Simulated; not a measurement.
## Gaps and volumes of ordered (Al,Ga)As (zincblende)

Small ordered supercells, each relaxed with r2SCAN; x is the share of Ga. They stand for particular orderings, not for the random alloy. No spin polarisation and no zero-point or thermal terms; whether a cell exists isn't addressed.

Al3GaAs4 (P-4m2, 8 atoms):
```
Al As Ga
1.0
     4.01648    0.00000    0.00000
     0.00000    4.01648    0.00000
     0.00000    0.00000   11.33336
Al As Ga
3 4 1
Direct
  0.00000 0.00000 0.74975
  0.50000 0.50000 0.00000
  0.00000 0.00000 0.25025
  0.00000 0.50000 0.87484
  0.50000 0.00000 0.12516
  0.00000 0.50000 0.37482
  0.50000 0.00000 0.62518
  0.50000 0.50000 0.50000
```

Al2GaAs3 (I-4m2, 6 atoms):
```
Al As Ga
1.0
    -2.00712    2.00712    8.50617
     2.00712   -2.00712    8.50617
     2.00712    2.00712   -8.50617
Al As Ga
2 3 1
Direct
  0.83344 0.83344 0.00000
  0.16656 0.16656 0.00000
  0.25000 0.75000 0.50000
  0.58347 0.08347 0.50000
  0.91653 0.41653 0.50000
  0.50000 0.50000 0.00000
```

AlGaAs2 (P-4m2, 8 atoms):
```
Al As Ga
1.0
     4.01484    0.00000    0.00000
     0.00000    4.01484    0.00000
     0.00000    0.00000   11.32565
Al As Ga
2 4 2
Direct
  0.50000 0.00000 0.87475
  0.00000 0.50000 0.12525
  0.50000 0.50000 0.00000
  0.00000 0.00000 0.24999
  0.50000 0.50000 0.50000
  0.00000 0.00000 0.75001
  0.50000 0.00000 0.37529
  0.00000 0.50000 0.62471
```

AlGa2As3 (I-4m2, 6 atoms):
```
Al As Ga
1.0
    -2.00577    2.00577    8.50083
     2.00577   -2.00577    8.50083
     2.00577    2.00577   -8.50083
Al As Ga
1 3 2
Cartesian
  0.0000 0.0000 0.0000
  2.0058 0.0000 7.0867
  0.0000 2.0058 4.2504
  2.0058 0.0000 1.4141
  0.0000 0.0000 5.6655
  0.0000 0.0000 11.3362
```

AlGa3As4 (P-4m2, 8 atoms):
```
Al As Ga
1.0
     4.01291    0.00000    0.00000
     0.00000    4.01291    0.00000
     0.00000    0.00000   11.31930
Al As Ga
1 4 3
Cartesian
  0.0000 0.0000 0.0000
  0.0000 2.0065 1.4125
  2.0065 0.0000 4.2463
  0.0000 2.0065 7.0730
  2.0065 0.0000 9.9068
  2.0065 2.0065 2.8324
  0.0000 0.0000 5.6597
  2.0065 2.0065 8.4870
```

d is direct, i indirect.
```
                     cell      x  volume (Å³/atom)            gap, PBE (eV)         gap, r2SCAN (eV)  gap, HSE06 (eV)
        AlAs (zincblende)      0             22.88           1.46 i (Γ → X)           1.81 i (Γ → X)   2.09 i (Γ → X)
Al3GaAs4 (P-4m2, 8 atoms)  0.250             22.85  1.44 i (Γ → Γ–Z (0.20))  1.80 i (Γ → Γ–Z (0.17))   2.07 i (Γ → M)
Al2GaAs3 (I-4m2, 6 atoms)  0.333             22.84               1.30 d (Γ)               1.75 d (Γ)                –
 AlGaAs2 (P-4m2, 8 atoms)  0.500             22.82               1.13 d (Γ)               1.63 d (Γ)       1.97 d (Γ)
AlGa2As3 (I-4m2, 6 atoms)  0.667             22.80               0.89 d (Γ)               1.38 d (Γ)       1.75 d (Γ)
AlGa3As4 (P-4m2, 8 atoms)  0.750             22.78               0.79 d (Γ)               1.29 d (Γ)       1.67 d (Γ)
        GaAs (zincblende)      1             22.74               0.47 d (Γ)               0.96 d (Γ)       1.36 d (Γ)
```

Against the straight line between the end members the volume departs by 0.0 % (Al3GaAs4 (P-4m2, 8 atoms)), +0.1 % (Al2GaAs3 (I-4m2, 6 atoms)), 0.0 % (AlGaAs2 (P-4m2, 8 atoms)), +0.1 % (AlGa2As3 (I-4m2, 6 atoms)), 0.0 % (AlGa3As4 (P-4m2, 8 atoms)).

Spin-orbit coupling is left out.

Where an edge lies off the special points, it is a point of the mesh or the k point where a search put PBE's edge or least direct gap, reused for the other functionals, whose own edges may lie a little apart.

The meshes of the hybrids are coarse, so their gaps aren't converged to the digits shown.

Cost: 36 timed runs behind this (inputs of 2 to 8 atoms) needed 0.92 s to 10 min of wall time each (median 26 s), on 2 to 4 threads of various AMD EPYC, Arm Neoverse and Intel Xeon processors, plus one NVIDIA H100 GPU for one of the runs. Of these: r2SCAN single point (7 runs), 1.4 to 55 s each on 2 to 4 threads; PBE band structure (7 runs), 0.92 to 35 s each on 2 to 4 threads; PBE relaxation (7 runs), 3.3 to 80 s each on 2 to 4 threads; r2SCAN relaxation (7 runs), 4.5 s to 1.9 min each on 2 to 4 threads; HSE06 single point (6 runs), 25 s to 10 min each on 2 to 4 threads, plus one NVIDIA H100 GPU for one of the runs. Launch command of the longest: `dft run input.yaml --threads 4 --pin off --max-ram 6451MiB --backend cpu --events-out ev --progress --plain --runs-dir out`. Each time covers all that its run computed. The hosts were shared, and the program was a development build.
